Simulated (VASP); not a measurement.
A run of VASP 6.6.1:

The input INCAR:

```
PREC = Accurate
ENCUT = 520
EDIFF = 1E-6
ISMEAR = 0
SIGMA = 0.01
LREAL = F
LASPH = T
NELM = 80
ALGO = Fast
ISIF = 2
LWAVE = F
LCHARG = F
GGA = PE
NBANDS = 12
```

KPOINTS

```
Automatic mesh
0
Gamma
  4 4 4
```

File POSCAR:

```
CsH
1.0
    3.8130899022      0.0000000000      0.0000000000
    0.0000000000      3.8130899022      0.0000000000
    0.0000000000      0.0000000000      3.8130899022
Cs H
1 1
Direct
    0.0000000000      0.0000000000      0.0000000000
    0.5000000000      0.5000000000      0.5000000000
```

Potentials or basis: VASP PAW PBE potentials, release 64 (Cs_sv, H).

Run with:

```sh
$ cat potpaw_PBE.64/Cs_sv/POTCAR potpaw_PBE.64/H/POTCAR > POTCAR
$ mpirun -np 1 vasp_std > vasp.out
```

Hardware: 1 thread of Intel(R) Xeon(R) Platinum 8375C CPU @ 2.90GHz (Ice Lake), with other jobs on the host.

Task: How long does it take, and how much memory?

Result: Wall time 4.8 s on 1 thread of Intel(R) Xeon(R) Platinum 8375C CPU @ 2.90GHz (Ice Lake), with other jobs on the host, peak memory 0.15 GiB. Counts: scf iterations 12, k points 10.
